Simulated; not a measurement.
Trial structures of Al3BAs4: starts and ends

Level of theory: DFT PBE, scalar-relativistic, plane waves, PAW. Settings: cutoff 420 eV, Γ-centred meshes spaced at most about 0.3 Å⁻¹ (2π included), Gaussian smearing. No spin polarisation in the final relaxations.

Each guess was relaxed in cell and atoms at zero pressure, within the symmetry of its start. All energies are static (0 K, no zero-point motion). Coordination counts As atoms around Al and B (those within 1.25 times the shortest such distance or 1.15 times the sum of covalent radii; a plus sign parts nearer from farther groups). For orderings, «n of Z unlike» gives the unlike atoms among the Z nearest shared sites at the start, averaged over those sites.

```csv
guess,made from,start group,V start (Å³/atom),end group,V end (Å³/atom),coordination at the end,gap on mesh (eV),E over the lowest end (meV/atom)
1,"Al/B on zinc blende sites, 5.0 of 12 unlike",Pmm2,18.8,Pmm2,20.9,"Al 4, B 4",0.87,27
2,"Al/B on zinc blende sites, 4.0 of 12 unlike",P-4m2,18.8,?,?,?,?,?
3,"Al/B on wurtzite sites, 3.0 of 12 unlike",P3m1,18.8,P3m1,21.1,"Al 4, B 1+3",0.15,82
4,"Al/B on zinc blende sites, 6.0 of 12 unlike",P-43m,18.8,P-43m,20.9,"Al 4, B 4",0.54,41
5,"Al/B on zinc blende sites, 6.0 of 12 unlike",I-42m,18.8,I-42m,20.8,"Al 4, B 4",1.08,0
```

Guess 2 as it starts:

```cif
data_structure
_symmetry_space_group_name_H-M 'P 1'
_symmetry_Int_Tables_number 1
_cell_length_a 3.7575
_cell_length_b 3.7575
_cell_length_c 10.6279
_cell_angle_alpha 90.000
_cell_angle_beta 90.000
_cell_angle_gamma 90.000
_cell_volume 150.06
loop_
_atom_site_label
_atom_site_type_symbol
_atom_site_fract_x
_atom_site_fract_y
_atom_site_fract_z
_atom_site_occupancy
Al1 Al 0.00000 0.00000 0.00000 1
Al2 Al 0.50000 0.50000 0.25000 1
Al3 Al 0.50000 0.50000 0.75000 1
B1 B 0.00000 0.00000 0.50000 1
As1 As 0.50000 0.00000 0.37500 1
As2 As 0.00000 0.50000 0.62500 1
As3 As 0.50000 0.00000 0.87500 1
As4 As 0.00000 0.50000 0.12500 1
```

**Question.** Fill in the missing row: what does this guess relax into, and where does it rank?

**Answer.** It ends in Al and B ordered on zinc blende sites, space group P-4m2 (No. 115), with a = 3.861 Å, c = 11.255 Å, 21.0 Å³/atom and a gap of 0.89 eV; its coordination is Al 4, B 4. It lies 58 meV/atom over the lowest end, above guess 4 and below guess 3. Counting As atoms around Al and B, this end and the lowest (guess 5) both have Al 4, B 4.

```
Al B As
1.0
     3.86123    0.00000    0.00000
     0.00000    3.86123    0.00000
     0.00000    0.00000   11.25524
Al B As
3 1 4
Direct
  0.00000 0.00000 0.00000
  0.50000 0.50000 0.26500
  0.50000 0.50000 0.73500
  0.00000 0.00000 0.50000
  0.50000 0.00000 0.39931
  0.00000 0.50000 0.60069
  0.50000 0.00000 0.86738
  0.00000 0.50000 0.13262
```

Formation energies are uncorrected and refer to the elements' standard structures at the same level.

**Question.** Is the lowest end bound against the elements?

**Answer.** Yes: its formation energy is −0.281 eV/atom. It lies below the elements, which doesn't yet make it stable against other compounds or structures.

Kohn–Sham gaps at this level usually fall short of measured ones. The reference form of As is held partly by dispersion forces, which this level lacks. Cells relaxed within their symmetry can be saddle points. A lower structure may well exist outside this small set. Some types were kept out of the candidates beforehand, so the set may lack a known form.

Run times: 5 of the runs behind this (PBE cell relaxation; inputs of 8 atoms) took 82 s to 5.1 min of wall time each (median 2.5 min), on one thread of Arm Neoverse V1. Launch command: `dft run input.yaml --threads 1 --pin off --max-ram 2560MiB --backend cpu --events-out ev --progress --plain --runs-dir out`. The hosts were shared with other jobs. The program was a development build.
